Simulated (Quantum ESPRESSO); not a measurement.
# AgAu under changes of volume

One of the cells (17.249 Å³/atom); the others are scaled copies at fixed shape and fractional positions:

```
CELL_PARAMETERS angstrom
0.00000 2.58378 2.58378
2.58378 0.00000 2.58378
2.58378 2.58378 0.00000
ATOMIC_POSITIONS crystal
Ag 0.50000 0.50000 0.50000
Au 0.00000 0.00000 0.00000
```

The cell was built by a generator and needn't be a form met in nature.

```yaml
Program: Quantum ESPRESSO 7.5
Functional: PBE
Potentials_or_basis: SSSP 1.3 efficiency PBE
Cutoff: 816 eV
Density_cutoff: 3265 eV
k_mesh: 9 × 9 × 9
Occupations: fermi-dirac, width 0.05 eV
Spin: no spin polarisation
```

```tsv
volume (Å³/atom)	energy over the lowest point (meV/atom)	pressure (GPa)
16.214	353.26	42.3
16.559	268.53	36.4
16.904	195.73	31.2
17.249	?	?
17.594	80.87	22.4
17.939	36.65	18.7
18.284	0.00	15.4
```

Question: What does the run at 17.249 Å³/atom give?

Answer: Energy over the lowest point 133.55 meV/atom; pressure 26.5 GPa.

Worked out: A Birch-Murnaghan fit of order 3 (a polynomial in V^(-2/3)) to the other rows has no minimum within the range. It gives 133.56 meV/atom at 17.249 Å³/atom, against the run's 133.55, and -dE/dV = 26.6 GPa, against 26.5.

Energies are extrapolated to zero smearing.

Run times: 7 timed runs behind this (PBE single point; inputs of 2 atoms) needed 33 to 34 s of wall time each (median 33 s), on one thread of Arm Neoverse V1. Launch command: `OMP_NUM_THREADS=1 pw.x -in pw.in > pw.out`. The hosts were shared, so the times are rough.
